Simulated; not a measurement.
How far is this AlP from the hull?

Theory: DFT PBE+D3(BJ), scalar-relativistic, plane waves, PAW. Settings: cutoff 420 eV, Γ-centred meshes spaced at most about 0.3 Å⁻¹ (2π included), Gaussian smearing. No spin polarisation.

The zero of energy is the elements' standard structures at the same level; no fitted shifts are applied. The references include black phosphorus.

All energies are static (0 K, no zero-point motion).

The competitors are the elements and 1 reference phase of this chemical system (from databases or known types: AlP), relaxed at the same level; other known phases may be missing.

The candidate was reached from: sheets of the GaS type stacked in turn.

```cif
data_structure
_symmetry_space_group_name_H-M 'P 1'
_symmetry_Int_Tables_number 1
_cell_length_a 3.7228
_cell_length_b 3.7228
_cell_length_c 12.3511
_cell_angle_alpha 90.000
_cell_angle_beta 90.000
_cell_angle_gamma 120.000
_cell_volume 148.24
loop_
_atom_site_label
_atom_site_type_symbol
_atom_site_fract_x
_atom_site_fract_y
_atom_site_fract_z
_atom_site_occupancy
Al1 Al 0.33333 0.66667 0.07006 1
Al2 Al 0.33333 0.66667 0.30633 1
Al3 Al 0.66667 0.33333 0.80633 1
Al4 Al 0.66667 0.33333 0.57006 1
P1 P 0.66667 0.33333 0.99440 1
P2 P 0.00000 0.00000 0.22211 1
P3 P 0.00000 0.00000 0.72211 1
P4 P 0.33333 0.66667 0.49439 1
```

Question: Where does it stand against these competitors?

Answer: Not the lowest form: another structure of the same formula lies lower. Its formation energy is -0.397 eV/atom. The lowest competing phase at this composition is this:

```
phase      space group  source  share of atoms  ΔE_f (eV/atom)
  AlP  F-43m (No. 216)     COD          1.0000          -0.584
```

The candidate lies 187 meV/atom above this phase. The candidate matches no cell in the subsets of the Crystallography Open Database and the Materials Project at hand. It is metastable at best. Whether it is a true minimum wasn't tested by phonons.
